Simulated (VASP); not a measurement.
# BeTe (distorted rocksalt), r²SCAN single-point calculation: the unnamed code's output and VASP's

```
CELL_PARAMETERS angstrom
-0.05110 2.71330 2.72740
2.70840 -0.07130 2.74760
2.58130 2.60630 0.05580
ATOMIC_POSITIONS crystal
Be 0.99330 0.02860 0.94680
Te 0.53520 0.53520 0.44520
```

The unnamed code printed

```
SCF 1 converged in 8 iterations: F = -7087.885264 eV  dr2 = 1.48e-8
  greatest PAW one-centre occupation: 0.997 electrons in one spin orbital (limit 2), on the Te atom at site 1 (counted from 0), in its partial waves of l = 2
SCF converged after 8 iterations
Free energy (F): -7087.885264 eV
Harris-Foulkes:  -7087.885264 eV  (|F-HF|=2.29e-10)
Internal energy: -7087.883904 eV  (E = F + TS)
E sigma→0 (E₀):  -7087.884584 eV
Entropy (-TS):   -0.001360 eV (-0.680 meV/atom)
Fermi energy:    9.739946 eV
--- Per-component energies (eV) ---
  E_band       = -245.059808
  E_kinetic    = 198.482298
  E_local      = -1206.485079  (includes V_loc(G=0)·N_el)
  E_nonlocal   = -306.055230
  E_hartree    = 793.858980
  E_xc         = -133.246825
  E_vxc        = -132.902753  (∫ρ·V_xc dr)
  E_paw        = -4747.702101  (= ΣΔE_a)
  E_vpaw       = -393.476581  (= ΣTr[D̂ρ^β])
  E_aug_tail   = -0.000040  (compensation charges beyond the density's cutoff)
  E_vtau       = 7.656908  (kinetic-family band-sum trace: ∫τ·v_τ [+ j·A + Jᵃ·Aᵃ] dr)
  E_ewald      = -1687.008736
  E_core_change = 0.272828  (= ΣΔE_core)
  E_smearing   = -0.001360  (= −TS)
  E_closure    = 0.000000  (closes the sum)
  Σ components = -7087.885264   (vs F -7087.885264, Δ=0.00e0)
--- Forces (eV/Å), atoms counted from 1 ---
  atom   1  Be    -0.00236484    -0.09175277    -0.14802787
  atom   2  Te     0.00236024     0.09175230     0.14802715
  max |Σ_I F_I| component: 4.59e-6 eV/Å
--- Stress (GPa, compression-positive) ---
        0.258360       2.380380      -1.269729
        2.380380       0.548324      -0.409432
       -1.269729      -0.409432      -0.191678
  P = ⅓ Tr σ = 0.2050 GPa (2.050 kbar)
--- Band table (eV; the first three rows and the last of 148) ---
  k-point 0: bands = ["-27.8884", "-27.8831", "-27.8707", "-27.8697", "-27.8640", "-4.1748", "8.8606", "9.4209", "9.9700", "13.0952", "15.9271", "16.1082", "16.4430"]
  k-point 1: bands = ["-27.8886", "-27.8813", "-27.8705", "-27.8700", "-27.8630", "-3.9508", "8.4229", "8.8324", "9.3661", "13.5117", "15.3770", "15.5157", "16.1051"]
  k-point 2: bands = ["-27.8894", "-27.8770", "-27.8715", "-27.8687", "-27.8603", "-3.3104", "5.9666", "8.7915", "9.1400", "13.1420", "13.8475", "14.0004", "15.7823"]
  k-point 147: bands = ["-27.8913", "-27.8729", "-27.8722", "-27.8661", "-27.8579", "-2.0744", "2.6990", "9.1076", "9.3803", "12.0842", "12.4571", "13.2288", "15.7092"]
```

Datasets and cutoffs are each program's own. VASP's cell holds 8 valence electrons and the unnamed code's 18. The unnamed code's stress includes a Pulay correction; VASP's doesn't.

What does VASP give for the same cell and level of theory?

gap between bands v and c on the k mesh -1.50 eV (bands overlap: a metal); least direct gap on the k mesh 1.67 eV; pressure 0.3 GPa; largest force 0.17 eV/Å.

From OUTCAR

```
k-points           NKPTS =    148   k-points in BZ     NKDIM =    148   number of bands    NBANDS=     11

   NELECT =       8.0000    total number of electrons

   dimension x,y,z NGX =    30 NGY =   30 NGZ =   28
   dimension x,y,z NGXF=    60 NGYF=   60 NGZF=   56

  energy-cutoff  :      520.00
  volume of cell :       38.95
      direct lattice vectors                 reciprocal lattice vectors
    -0.051100000  2.713300000  2.727400000    -0.183934953  0.178189822  0.185934765
     2.708400000 -0.071300000  2.747600000     0.178594639 -0.180804116  0.183215514
     2.581300000  2.606300000  0.055800000     0.196372062  0.193234172 -0.188556011

 k-points in reciprocal lattice and weights: KPOINTS created by Atomic Simulation Env
   0.00000000  0.00000000  0.00000000       0.003
   0.16666667  0.00000000  0.00000000       0.007
   0.33333333  0.00000000  0.00000000       0.007
   0.50000000  0.00000000  0.00000000       0.003
   0.00000000  0.16666667 -0.00000000       0.007
   0.16666667  0.16666667  0.00000000       0.007
   0.33333333  0.16666667  0.00000000       0.007
   0.50000000  0.16666667 -0.00000000       0.007
   ...

 E-fermi :   7.0769

 k-point     1 :       0.0000    0.0000    0.0000
  band No.  band energies     occupation
      1      -6.8367      2.00000
      2       6.1953      2.00000
      3       6.7579      2.00000
      4       7.3068      0.00002
      5      10.4303      0.00000
      6      13.2416      0.00000
      7      13.4270      0.00000
      8      13.7903      0.00000
      9      14.4304      0.00000
     10      14.9345      0.00000
     11      15.3612      0.00000

 k-point     2 :       0.1667    0.0000    0.0000
  band No.  band energies     occupation
      1      -6.4956      2.00000
      2       4.2770      2.00000
      3       6.4439      2.00000
      4       7.1858      0.00860
      5      11.2595      0.00000
      6      12.2750      0.00000
      7      12.4480      0.00000
      8      13.5643      0.00000
      9      14.6043      0.00000
     10      15.1493      0.00000
     11      15.9619      0.00000

 k-point     3 :       0.3333    0.0000    0.0000
  band No.  band energies     occupation
      1      -5.5990      2.00000
      2       1.3436      2.00000
      3       6.4784      2.00000
      4       7.0790      0.94883
      5      10.3227      0.00000
      6      10.7448      0.00000
      7      11.2020      0.00000
      8      13.5468      0.00000
      9      16.3717      0.00000
     10      17.4637      0.00000
     11      18.4105      0.00000

 k-point     4 :       0.5000    0.0000    0.0000
  band No.  band energies     occupation
      1      -4.9217      2.00000
      2      -0.0749      2.00000
      3       6.5614      2.00000
      4       7.0802      0.91761
      5       9.6082      0.00000
      6      10.1269      0.00000
      7      10.8999      0.00000
      8      13.4050      0.00000
      9      18.9344      0.00000
     10      19.7580      0.00000
     11      20.3121      0.00000

 k-point     5 :       0.0000    0.1667   -0.0000
  band No.  band energies     occupation
      1      -6.5052      2.00000
      2       4.1131      2.00000
      3       6.6485      2.00000
      4       7.1950      0.00544
      5      11.2327      0.00000
      6      12.4417      0.00000
      7      12.5714      0.00000
      8      13.7408      0.00000
      9      14.3694      0.00000
     10      15.1796      0.00000
     11      15.9143      0.00000

 k-point     6 :       0.1667    0.1667    0.0000
  band No.  band energies     occupation
      1      -6.3654      2.00000
      2       5.1258      2.00000
      3       5.3108      2.00000
      4       6.3289      2.00000
      5      10.0272      0.00000
      6      12.4148      0.00000
      7      12.9796      0.00000
      8      14.3027      0.00000
      9      14.6393      0.00000
     10      16.0478      0.00000
     11      17.0766      0.00000

 k-point     7 :       0.3333    0.1667    0.0000
  band No.  band energies     occupation
      1      -5.6167      2.00000
      2       2.3655      2.00000
      3       5.3983      2.00000
      4       5.8752      2.00000
      5       8.8255      0.00000
      6      12.5341      0.00000
      7      13.3038      0.00000
      8      13.3772      0.00000
      9      14.8990      0.00000
     10      18.5710      0.00000
     11      19.4714      0.00000

 k-point     8 :       0.5000    0.1667   -0.0000
  band No.  band energies     occupation
      1      -4.7567      2.00000
      2       0.3952      2.00000
      3       4.5514      2.00000
      4       6.0688      2.00000
      5       9.1284      0.00000
      6      11.8391      0.00000
      7      12.8744      0.00000
      8      14.6430      0.00000
      9      15.1836      0.00000
     10      20.1250      0.00000
     11      21.2456      0.00000

 ...

  Total        0.0675594      0.1473310     -0.0304787      0.5682486     -0.0977759     -0.3097596
  in kB        2.7786973      6.0596829     -1.2535808     23.3719055     -4.0214955    -12.7403266
  external PRESSURE =       2.5282665 kB  Pullay stress =       0.0000000 kB

 POSITION                                       TOTAL-FORCE (eV/Angst)
 -----------------------------------------------------------------------------------
      2.47068      5.16073      2.84054        -0.002552     -0.092249     -0.148507
      2.57138      2.57432      2.95506         0.002552      0.092249      0.148507
 -----------------------------------------------------------------------------------
    total drift:                                0.000010     -0.000054      0.000046

  FREE ENERGIE OF THE ION-ELECTRON SYSTEM (eV)
  ---------------------------------------------------
  free  energy   TOTEN  =       -29.4799857332 eV

  energy  without entropy=      -29.4786465532  energy(sigma->0) =      -29.47931614
```
